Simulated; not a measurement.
input.yaml

```yaml
crystal:
  lattice:
    - [-2.1956970693, 2.1956970693, 2.1956970693]
    - [2.1956970693, -2.1956970693, 2.1956970693]
    - [2.1956970693, 2.1956970693, -2.1956970693]
  atoms:
    - { symbol: Ca, position: [0.0, 0.0, 0.0] }
hamiltonian:
  xc: lda
  pseudopotentials:
    kind: paw
    paw:
      Ca: "pseudopotentials/Ca.paw"
basis:
  ecutwfc: 420
  fft_grid_basis: typed
kpoints:
  mp_grid: { grid: [12, 12, 12], shift: [0, 0, 0] }
magnetization:
  spin_polarized: false
scf:
  occupations: { method: fermi_dirac, width: 0.1 }
  lower_state_search: "off"
output:
  stress: true
```

and its output:

```
Warning: the record states the generating functional pbe (its physics header spells it `PBE`), which answers neither for hamiltonian.xc's functional nor for the lda family's — results may be inconsistent (PPs are generated against a specific XC)
Engine: dft, aarch64-unknown-linux-gnu
Pseudopotentials: kind: paw
Pseudopotential: Ca, paw, valence charge 10, recommended cutoff 420 eV (normal) 
Functional definition: SPW92
  exchange = slater_x
  correlation = pw_c
Crystal: 1 atoms, lattice volume = 42.343 Å³
Basis set: ecut = 420 eV, 791 PW (Γ)
Bands: 9, of which v1, the nominal top of the filled ones, is band 5 counted from 1 (4 counted from 0)
Symmetry: 48 space group operations
Space group: Im-3m (ITA 229), of the structure as read, at distance tolerance 3.5e-5 Å
k-points: 72 of 1728
Non-local potential: Ca, projectors of the file, l = 0: 3, l = 1: 2, l = 2: 2
PAW form: soft (Blöchl's): semilocal exchange-correlation on the pseudo side does not see the compensation charge
PAW frozen core: Ca, regenerated for the run's functional, and the local potential with it (the file was generated under x = pbe(κ = 0.804, μ = 0.2195149727645171), c = pbe(β = 0.06672455060314922))
PAW one-centre angular grid: Ca, 110 points (default); XC on 64 Gauss nodes
Initial density: superposition of atomic densities (neutral atoms: chi_scale 0, normalization atom), corrected by the library's trained network
Initial wavefunctions: pseudopotential atomic-orbital guess
Functional: x = slater, c = lda
SCF iter   1: F=—  HF=-1772.587697 eV  |F-HF|=—  |Δ(HF+E_count)|=         —  Δρ=3.71e-3  dr2=2.73e-3  ethr=1.77e-3  ⟨swp⟩=5.8  Hψ=5253  notcnv=0
SCF iter   2: F=—  HF=-1772.587592 eV  |F-HF|=—  |Δ(HF+E_count)|=   1.05e-4  Δρ=2.03e-3  dr2=7.84e-4  ethr=2.73e-5  ⟨swp⟩=1.6  Hψ=1356  notcnv=0
SCF iter   3: F=—  HF=-1772.587720 eV  |F-HF|=—  |Δ(HF+E_count)|=   1.27e-4  Δρ=2.89e-4  dr2=3.40e-5  ethr=7.84e-6  ⟨swp⟩=2.4  Hψ=1019  notcnv=0
SCF iter   4: F=—  HF=-1772.587735 eV  |F-HF|=—  |Δ(HF+E_count)|=   1.54e-5  Δρ=6.03e-5  dr2=2.71e-6  ethr=3.40e-7  ⟨swp⟩=1.0  Hψ=653  notcnv=0
iter 5 did not close the SCF: its close was put off for the readings that it lacked (scf_convergence_deferred on its scf_iter line)
SCF iter   5: F=-1772.587734 eV  HF=-1772.587734 eV  |F-HF|=3.12e-8  |Δ(HF+E_count)|=   5.33e-7  Δρ=1.05e-5  dr2=2.34e-8  ethr=2.71e-8  ⟨swp⟩=2.4  Hψ=976  notcnv=0
SCF iter   6: F=-1772.587734 eV  HF=-1772.587734 eV  |F-HF|=2.90e-10  |Δ(HF+E_count)|=   3.16e-8  Δρ=1.64e-6  dr2=1.12e-9  ethr=2.34e-10  ⟨swp⟩=1.3  Hψ=1990  notcnv=0
SCF 1 converged in 6 iterations: F = -1772.587734 eV  dr2 = 1.12e-9
SCF converged after 6 iterations
Free energy (F): -1772.587734 eV
Harris-Foulkes:  -1772.587734 eV  (|F-HF|=2.90e-10)
Internal energy: -1772.538690 eV  (E = F + TS)
E sigma→0 (E₀):  -1772.563212 eV
Entropy (-TS):   -0.049044 eV (-49.044 meV/atom)
Fermi energy:    4.747733 eV
--- Per-component energies (eV) ---
  E_band       = -175.966915
  E_kinetic    = 274.910134
  E_local      = -852.684040  (includes V_loc(G=0)·N_el)
  E_nonlocal   = 67.108938
  E_hartree    = 284.191320
  E_xc         = -133.538151
  E_vxc        = -167.800940  (∫ρ·V_xc dr)
  E_paw        = -816.146783  (= ΣΔE_a)
  E_vpaw       = -65.883113  (= ΣTr[D̂ρ^β])
  E_aug_tail   = -0.000005  (compensation charges beyond the density's cutoff)
  E_ewald      = -596.663267
  E_core_change = 0.283166  (= ΣΔE_core)
  E_smearing   = -0.049044  (= −TS)
  E_closure    = 0.000000  (closes the sum)
  Σ components = -1772.587734   (vs F -1772.587734, Δ=0.00e0)
--- Stress (GPa, compression-positive) ---
       -1.785946       0.000000      -0.000000
        0.000000      -1.785946      -0.000000
        0.000000      -0.000000      -1.785946
  P = ⅓ Tr σ = -1.7859 GPa (-17.859 kbar)
```

Time and hardware: the run behind this took 1.1 s of wall time on 2 threads (processor not recorded). The program was a development build.
